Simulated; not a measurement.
# CsCl-type ZrPt

Level of theory: DFT, PBE, scalar-relativistic, no spin polarisation; plane waves to 420 eV with PAW datasets, 10×10×10 k-mesh, Gaussian smearing of 0.05 eV; PAW files: the program's generated set soft_2.

```
CELL_PARAMETERS angstrom
3.35440 0.00000 0.00000
0.00000 3.35440 0.00000
0.00000 0.00000 3.35440
ATOMIC_POSITIONS crystal
Zr 0.00000 0.00000 0.00000
Pt 0.50000 0.50000 0.50000
```

The start was a prototype's sites filled with these elements; the Crystallography Open Database holds the compound in this structure.

The cell is relaxed to zero pressure at this level.

The cell has space group Pm-3m (read at 0.01 Å). In it the stress is 0.00, 0.00, 0.00, 0.00, 0.00, 0.00 GPa and the largest force component 0.000 eV/Å. Each change below starts from this cell, without further relaxation. Stress is in GPa, positive in compression, in the order xx, yy, zz, yz, xz, xy; energies are counted from the cell above and are free energies with the smearing's entropy, which match forces and stress in a metal.

Q: One atom was moved along a Cartesian axis, and these forces appeared. Which atom, and about how far?
```tsv
atom	Fx (eV/Å)	Fy	Fz
Zr1	0.373	0.000	0.000
Pt2	-0.373	0.000	0.000
```

A: Atom 2 (Pt) is moved by 0.12 Å along x; the energy changes by 22.7 meV per cell. Moving the other atom the opposite way is the same thing.

Q: One atom was moved along a Cartesian axis, and these forces appeared. Which atom, and about how far?
| atom | Fx (eV/Å) | Fy | Fz |
| --- | --- | --- | --- |
| Zr1 | 0.000 | 0.000 | 0.253 |
| Pt2 | 0.000 | 0.000 | -0.253 |

A: Atom 2 (Pt) is moved by 0.08 Å along z; the energy changes by 10.2 meV per cell. Moving the other atom the opposite way is the same thing.

Q: A single strain component, atoms carried along, gave the stress 0.11, 0.16, 0.16, -1.11, 0.00, 0.00. Which component, and about how large?

A: An engineering strain of 3 % in yz; the energy changes by 4.0 meV per cell.

Q: What stress follows from an engineering strain of -1 % in zz, atoms carried along?

A: 1.49, 1.49, 2.25, 0.00, 0.00, 0.00 GPa; the energy changes by 2.7 meV per cell.
The change of the stress over the strain gives a clamped-atom stiffness of about 225 GPa for this component, a secant value that lies under the elastic constant in tension and over it in compression, by several per cent for each per cent of strain.
In a harmonic crystal the energy would rise by V(½Cε² − σ₀ε), with σ₀ the stress of the unstrained cell, = 2.7 meV, which matches.

Q: All atoms and the cell are disturbed at random:
```xyz
2
Lattice="3.3328 0.0403 -0.0122 0.0403 3.4096 0.0290 -0.0122 0.0290 3.3551" Properties=species:S:1:pos:R:3 pbc="T T T"
Zr   -0.0153    0.0195   -0.0378
Pt    1.6958    1.7200    1.7238
```
Give the energy change, the stress and the forces.

A: 20.7 meV per cell; stress -0.50, -1.70, -1.02, -0.72, 0.49, -0.90 GPa.
```tsv
atom	Fx (eV/Å)	Fy	Fz
Zr1	0.112	-0.141	0.236
Pt2	-0.112	0.141	-0.236
```

Q: All atoms and the cell are disturbed at random:
```
CELL_PARAMETERS angstrom
3.34964 -0.01573 -0.00004
-0.01573 3.31960 -0.01723
-0.00004 -0.01723 3.33648
ATOMIC_POSITIONS crystal
Zr 0.03819 0.96320 0.03829
Pt 0.46181 0.53680 0.46171
```
Give the energy change, the stress and the forces.

A: 398.6 meV per cell; stress 13.03, 13.70, 13.17, -4.07, 4.93, -4.18 GPa.
```
atom  Fx (eV/Å)      Fy      Fz
 Zr1     -1.259   1.162  -1.251
 Pt2      1.259  -1.162   1.251
```

No spin–orbit coupling, a notable omission for heavy elements. The relaxed cell is 4 % larger in volume than the cell of this structure in the Crystallography Open Database (18.13 Å³/atom, 1964).

Run times: 7 timed runs behind this (PBE single point; inputs of 2 atoms) took 2.4 to 16 s of wall time each (median 5.6 s), on 2 threads of Arm Neoverse V1. Launch command: `dft run input.yaml --threads 2 --pin off --max-ram 2662MiB --backend cpu --events-out ev --progress --plain --runs-dir out`. The hosts were shared, so the times are rough. The program was a development build.
